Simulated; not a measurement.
**TiSe (zincblende): a single-point run**

Aim: a sound single-point run of TiSe (zincblende). The structure is shown as the input types it.

Program: an electronic-structure code. Level of theory: DFT PBE, scalar-relativistic, plane waves, PAW. These are calculated values, not measurements.

2 further runs of the same task are left out: 1 that didn't finish, 1 set aside as unsound or not needed. Runs told in other sessions of the task aren't counted.

**1. The system as given**

The structure is cubic, space group F-43m (No. 216). Conventional cell: a = 5.815 Å, b = 5.815 Å, c = 5.815 Å, α = 90.00°, β = 90.00°, γ = 90.00°. Ti (site symmetry -43m) is surrounded by 4 Se at 2.52 Å. Se (site symmetry -43m) has 4 Ti at 2.52 Å in its first shell of neighbours.

As a file:

```
Ti Se
1.0
     0.00000    2.90749    2.90749
     2.90749    0.00000    2.90749
     2.90749    2.90749    0.00000
Ti Se
1 1
Direct
  0.00000 0.00000 0.00000
  0.25000 0.25000 0.25000
```

**2. Running it**

The input, input.yaml:

```yaml
crystal:
  lattice:
    - [0.0, 2.9074856573, 2.9074856573]
    - [2.9074856573, 0.0, 2.9074856573]
    - [2.9074856573, 2.9074856573, 0.0]
  atoms:
    - { symbol: Ti, position: [0.0, 0.0, 0.0], spin: 2.0 }
    - { symbol: Se, position: [0.25, 0.25, 0.25] }
basis:
  ecutwfc: 420
  ecutrho_ratio: 4
kpoints:
  mp_grid: { grid: [10, 10, 10] }
hamiltonian:
  xc: pbe
scf:
  occupations: { method: fixed }
  max_iter: 50
output:
  forces: true
  stress: true
magnetization:
  spin_polarized: true
```

On the command line:

```console
> dft run input.yaml --threads 2 --pin off --max-ram 2662MiB --backend cpu --events-out ev --progress --plain --runs-dir out
```

What it wrote:

```text
Error: inconsistent input (scf.occupations.method, magnetization): a σ = 0 step fill (method: fixed, or a smearing width below the step floor) with no hard lock on the total moment puts the same N_el/2 bands in each spin channel, which gives a total moment of zero, but the starting moments sum to +2.0000 μB; make the starting moments (crystal.atoms[].spin / magnetization.per_species / magnetization.initial_magnetization) sum to zero, or set magnetization.spin_locking.lock_magnetization: hard with an even integer magnetization.initial_magnetization, or use a smearing method with a finite width, such as fermi_dirac
```

Run time: 0.05 s. Hardware: 2 threads of Arm Neoverse V2, shared host; peak memory 0.079 GiB.

**3. Reading the log**

The program refused the input before any cycle. Its message: «inconsistent input (scf.occupations.method, magnetization): a σ = 0 step fill (method: fixed, or a smearing width below the step floor) with no hard lock on the total moment puts the same N_el/2 bands in each spin channel ...»

Look at the input: scf.occupations.method is fixed. A step filling can't move electrons between bands or spin channels.

Remedy: set scf.occupations.method to gaussian.

**4. The mended run**

Other changes include starting moments or positions, scf.max_iter, scf.occupations, output requests.

input.yaml: that of step 2 with these lines changed.

```diff
@@ -6,3 +6,3 @@
   atoms:
-    - { symbol: Ti, position: [0.0, 0.0, 0.0], spin: 2.0 }
+    - { symbol: Ti, position: [0.0, 0.0, 0.0], spin: 1.1 }
     - { symbol: Se, position: [0.25, 0.25, 0.25] }
@@ -16,4 +16,3 @@
 scf:
-  occupations: { method: fixed }
-  max_iter: 50
+  occupations: { method: gaussian, width: 0.05 }
 output:
@@ -21,2 +20,4 @@
   stress: true
+  eigenvalues: true
+  populations: true
 magnetization:
```

On the command line:

```console
> dft run input.yaml --threads 2 --pin off --max-ram 2662MiB --backend cpu --events-out ev --progress --plain --runs-dir out
```

From the output:

```text
[...]
Basis set: ecut = 420 eV, 941 PW (Γ), exchange–correlation on 60×60×60 points (8 copies of the dense FFT grid, shifted against one another)
[...]
Magnetic group: BNS 216.74 (UNI 1576), of the structure as read, at distance tolerance 3.7e-5 Å
k-points: 47 of 1000 (time reversal used)
[...]
SCF iter   1: F=—  HF=-7969.905597 eV  |F-HF|=—  |Δ(HF+E_count)|=         —  Δρ=5.21e-2 (↑5.21e-2 ↓2.04e-2)  dr2=3.06e0  dr2_m=2.05e-1  M=1.618 μB ∫|m|=1.721 μB  β_m=0.30  ethr=3.10e-3  ⟨swp⟩=5.9  Hψ=7358  notcnv=0
[...]
preconditioner: auto → Kerker (q_TF=auto, 2.484 Å⁻¹)  [metal: Δε(μ)=0.018 eV  Ē_g=7.028 eV  σ=0.050 eV  W_gap=0.19  n_scr=14 (ndim 8)  ℏωp=16.7 eV  f_vac=0.000  D(μ)=3.82/eV (n_scr^D=58)]
[...]
SCF iter   2: F=—  HF=-7970.069491 eV  |F-HF|=—  |Δ(HF+E_count)|=   1.64e-1  Δρ=2.76e-2 (↑2.76e-2 ↓1.65e-2)  dr2=1.32e0  dr2_m=3.52e-2  M=1.475 μB ∫|m|=1.572 μB  β_m=0.50  ethr=3.10e-3  ⟨swp⟩=2.0  Hψ=3019  notcnv=0  defer=51
[...]
SCF iter   3: F=—  HF=-7969.911379 eV  |F-HF|=—  |Δ(HF+E_count)|=   2.18e-2  Δρ=2.57e-3 (↑1.37e-3 ↓2.57e-3)  dr2=9.01e-4  dr2_m=1.65e-3  M=0.162 μB ∫|m|=0.170 μB  ethr=3.57e-6  ⟨swp⟩=1.0  Hψ=5752  notcnv=0
SCF iter   4: F=—  HF=-7969.979091 eV  |F-HF|=—  |Δ(HF+E_count)|=   6.77e-2  Δρ=5.83e-5 (↑5.83e-5 ↓1.84e-5)  dr2=2.38e-6  dr2_m=4.40e-7  M=1.385 μB ∫|m|=1.479 μB  ethr=3.57e-6  ⟨swp⟩=1.0  Hψ=4625  notcnv=0
[...]
SCF converged after 13 iterations
Magnetization: 1.3861 μB (14.6930 up, 13.3070 down)
[...]
Free energy (F): -7969.979092 eV
[...]
E sigma→0 (E₀):  -7969.976495 eV
[...]
Fermi energy:    9.191747 eV
[...]
  P = ⅓ Tr σ = 0.0568 GPa (0.568 kbar)
[...]
```

It took 17 s on 2 threads of Arm Neoverse V2, shared host; peak memory 0.52 GiB.

**5. What came out**

| quantity | value |
| --- | --- |
| first try | refused |
| cause | fixed occupations where they can't hold |
| second try | converged, 13 SCF cycles |
| energy (zero set by the potentials) | -7969.9791 eV |
| pressure | 0.06 GPa |
| gap on the mesh | none (metal on this mesh) |
| absolute moment | 1.47 μB |
| largest force | 0.000 eV/Å |

In words: The mended input goes through in 13 SCF cycles.
